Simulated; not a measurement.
Structure search for Nb2Sb3F

These are results of an electronic-structure code, DFT PBE, scalar-relativistic, plane waves, PAW, not measurements. Settings: cutoff 420 eV, Γ-centred meshes spaced at most about 0.3 Å⁻¹, and about 0.25 Å⁻¹ or finer for metals (2π included), Gaussian smearing. No spin polarisation.

Formation energies are uncorrected and refer to the elements' standard structures at the same level (F₂ as a molecule).

These are static total energies at zero pressure. Larger cells and other orderings weren't all tried, so the list isn't exhaustive. No dispersion correction is applied, so the spacing and binding between layers, chains or molecules are poorly described (Pmm2), and this can change margins and order among such cells. These runs have no spin–orbit coupling, which can matter for Sb. A magnetic state wasn't ruled out in cells without spin, among them P-1, Pmm2, Fmm2.

Invented guesses were relaxed alike, and ends that match in structure were merged. ΔE counts from the first row. Coordination counts Nb or Sb atoms around F (for each partner element, those within 1.25 times its shortest distance or 1.15 times the sum of covalent radii, where it is the nearest in units of that sum or under 1.3).

```tsv
#	reached from	type and space group	atoms	Å³/atom	coordination	ΔE (meV/atom)	gap on mesh (eV)
1	Ag3AuS2 type (P1), changed on relaxing	P-1 (No. 2)	6	20.3	F 2	0	0.00
2	Eu2In3Ni type (Pmm2)	Pmm2 (No. 25)	6	24.7	F 2	80	0.00
3	random cell	Fmm2 (No. 42)	6	24.4	F 2	169	0.00
```

The lowest: Space group P-1 (No. 2), triclinic, a = 3.605 Å, b = 5.360 Å, c = 6.661 Å, α = 80.7°, β = 80.7°, γ = 74.8°. Around Nb lie 1 F at 2.20 Å and 7 Sb at 2.82–3.10 Å; Sb on a site of symmetry 1 is surrounded by 5 Nb at 2.86–3.10 Å, 1 F at 2.99 Å, 7 Sb at 3.09–3.76 Å and 1 F at 3.62 Å; Sb on a site of symmetry -1 is surrounded by 2 F at 2.81 Å, 2 Nb at 2.82 Å, 2 Nb at 3.07 Å, 2 Sb at 3.23 Å, 2 F at 3.60 Å and 4 Sb at 3.61–3.76 Å; around F lie 2 Nb at 2.20 Å, 2 Sb at 2.81 Å, 2 Sb at 2.99 Å, 4 Sb at 3.60–3.62 Å and 2 F at 3.61 Å. Its energy over the elements is −0.52 eV/atom. A negative formation energy is needed for stability but isn't enough: competing phases decide. An observed structure of this formula, if there is one, may be missing.

```xyz
6
Lattice="3.6052 0.0000 0.0000 1.4018 5.1735 0.0000 1.0726 0.8287 6.5214" Properties=species:S:1:pos:R:3 pbc="T T T"
Nb    5.3379    4.1387    5.0730
Nb    0.7417    1.8635    1.4484
Sb    3.6209    1.9617    5.7845
Sb    2.4587    4.0405    0.7369
Sb    2.3389    0.4144    3.2607
F     1.2372    3.0011    3.2607
```

The second: Space group Pmm2 (No. 25), orthorhombic, a = 2.984 Å, b = 5.160 Å, c = 9.605 Å. Around Nb on its first site lie 2 F at 2.17 Å, 6 Sb at 2.97–3.00 Å and 2 Nb at 2.98 Å; Nb on its second site is surrounded by 8 Sb at 2.89–3.01 Å and 2 Nb at 2.98 Å; around Sb on its first site lie 2 Sb at 2.98 Å, 6 Nb at 3.00 Å, 2 F at 3.22 Å and 2 Sb at 3.40 Å; F is surrounded by 2 Nb at 2.17 Å, 2 F at 2.98 Å and 2 Sb at 3.22 Å; 2 more sites not described. Counting Nb or Sb atoms around F, the first and the second both have F 2. The second holds Sb–Sb chains (shortest 2.98 Å); in the first the shortest Sb–Sb distance is 3.09 Å, near bonding range too. Cells relaxed within their symmetry can be saddle points.

```yaml
crystal:
  lattice:
    - [2.98420, 0.00000, 0.00000]
    - [0.00000, 5.16029, 0.00000]
    - [0.00000, 0.00000, 9.60486]
  atoms:
    - { symbol: Nb, position: [0.00000, 0.50000, 0.91953] }
    - { symbol: Nb, position: [0.00000, 0.00000, 0.61053] }
    - { symbol: Sb, position: [0.50000, 0.00000, 0.88190] }
    - { symbol: Sb, position: [0.50000, 0.00000, 0.35283] }
    - { symbol: Sb, position: [0.50000, 0.50000, 0.65197] }
    - { symbol: F, position: [0.50000, 0.50000, 0.08324] }
```

Some structure types and database cells were kept out of the candidates from the start, so a known form may be missing.
